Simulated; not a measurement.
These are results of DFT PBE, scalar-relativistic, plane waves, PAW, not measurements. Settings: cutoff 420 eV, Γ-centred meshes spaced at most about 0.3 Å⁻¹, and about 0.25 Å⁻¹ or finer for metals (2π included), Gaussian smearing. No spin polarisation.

These are static total energies at zero pressure.

**Question.** Order these relaxed structures of Si3As2 by energy, lowest first, with the energy over the lowest of them.
A.

```cif
data_structure
_symmetry_space_group_name_H-M 'P-3m1'
_symmetry_Int_Tables_number 164
_cell_length_a 3.6036
_cell_length_b 3.6036
_cell_length_c 7.9225
_cell_angle_alpha 90.000
_cell_angle_beta 90.000
_cell_angle_gamma 120.000
_cell_volume 89.10
loop_
_atom_site_label
_atom_site_type_symbol
_atom_site_symmetry_multiplicity
_atom_site_Wyckoff_symbol
_atom_site_fract_x
_atom_site_fract_y
_atom_site_fract_z
_atom_site_occupancy
Si1 Si 2 d 0.33333 0.66667 0.58790 1
Si2 Si 1 a 0.00000 0.00000 0.00000 1
As1 As 2 d 0.33333 0.66667 0.19074 1
```

B.

```cif
data_structure
_symmetry_space_group_name_H-M 'Cmmm'
_symmetry_Int_Tables_number 65
_cell_length_a 4.8420
_cell_length_b 8.8876
_cell_length_c 5.2886
_cell_angle_alpha 90.000
_cell_angle_beta 90.000
_cell_angle_gamma 90.000
_cell_volume 227.59
loop_
_atom_site_label
_atom_site_type_symbol
_atom_site_symmetry_multiplicity
_atom_site_Wyckoff_symbol
_atom_site_fract_x
_atom_site_fract_y
_atom_site_fract_z
_atom_site_occupancy
Si1 Si 4 f 0.25000 0.25000 0.50000 1
Si2 Si 2 b 0.50000 0.00000 0.00000 1
As1 As 2 a 0.00000 0.00000 0.00000 1
As2 As 2 d 0.00000 0.00000 0.50000 1
```

C.

```cif
data_structure
_symmetry_space_group_name_H-M 'R-3m:H'
_symmetry_Int_Tables_number 166
_cell_length_a 3.8502
_cell_length_b 3.8502
_cell_length_c 24.1599
_cell_angle_alpha 90.000
_cell_angle_beta 90.000
_cell_angle_gamma 120.000
_cell_volume 310.17
loop_
_atom_site_label
_atom_site_type_symbol
_atom_site_symmetry_multiplicity
_atom_site_Wyckoff_symbol
_atom_site_fract_x
_atom_site_fract_y
_atom_site_fract_z
_atom_site_occupancy
Si1 Si 6 c 0.66667 0.33333 0.14973 1
Si2 Si 3 a 0.00000 0.00000 0.00000 1
As1 As 6 c 0.00000 0.00000 0.28104 1
```

**Answer.** C (0 meV/atom), A (185 meV/atom), B (782 meV/atom). Forms: C R-3m; A P-3m1; B Cmmm. Counting As atoms around Si (those within 1.25 times the shortest such distance or 1.15 times the sum of covalent radii; a plus sign parts nearer from farther groups; the shortest distance is added where it is long for a bond; a slash parts the counts of unlike sites): C has Si 1/6; A has Si 3+1 from 2.7 Å/6; B has Si 2. C holds Si–Si nets (shortest 2.37 Å); A holds Si–Si nets (shortest 2.50 Å); B holds Si–Si chains (shortest 2.42 Å). Origin: A and B, invented; C, invented, then shaken at random and relaxed again. Shaken at random and relaxed again, A falls into C, 185 meV/atom lower, so it is a saddle point or a shallow minimum. Even the lowest of the cells shown lies +0.10 eV/atom against the elements.

Cells without such a test can be saddle points. Some types were kept out of the candidates beforehand, so the set may lack a known form.
